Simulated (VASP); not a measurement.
HoN:

```
CELL_PARAMETERS angstrom
0.00000 2.43500 2.43500
2.43500 0.00000 2.43500
2.43500 2.43500 0.00000
ATOMIC_POSITIONS crystal
Ho 0.50000 0.50000 0.50000
N 0.00000 0.00000 0.00000
```

The cell comes from a database or a generator and needn't be the stable form of this composition.

Base run:

- Program: VASP 6.6.1
- Functional: r2SCAN
- Potentials or basis: VASP PAW PBE potentials, release 64 (Ho, N)
- Cutoff: 520 eV
- k mesh: 7 × 7 × 7
- Occupations: gaussian, width 0.05 eV
- Spin: collinear spin, zero start
- Starting moments: [0.0, -0.0] μB
- Hubbard terms: Ho f U = 3.0 eV, J = 0.7 eV

Its results: band gap on the k mesh 0.24 eV, indirect (least direct gap 0.73 eV); pressure -0.6 GPa; net moment -4.00 μB per cell; site moments Ho -3.94; N +0.04 μB.

Question: The run is repeated on the same cell with these changes: spin from collinear spin, zero start to collinear spin, typed start; moments at the start from [0.0, -0.0] to [4.0, 0.0]. What comes out?

Answer: Band gap on the k mesh none (metal or under the smearing width); pressure 0.3 GPa; net moment 3.98 μB per cell; site moments Ho +3.75; N +0.09 μB.

Caveats: the magnetic or orbital state may not be the lowest; the PAW data sets were made with another functional, which shifts forces and pressure a little; spin-orbit coupling is left out, which moves the levels of the heavy elements; an odd mesh through Γ misses points on the zone boundary, where band edges often lie (some runs).

Time and hardware: of two timed runs behind this (r2SCAN+U single point; inputs of 2 atoms), the shorter took 2 min of wall time and the longer 7 min, on one MPI rank of Intel Xeon 6975P-C (Granite Rapids). Launch command: `mpirun -np 1 vasp_std > vasp.out`. The hosts were shared with other jobs.
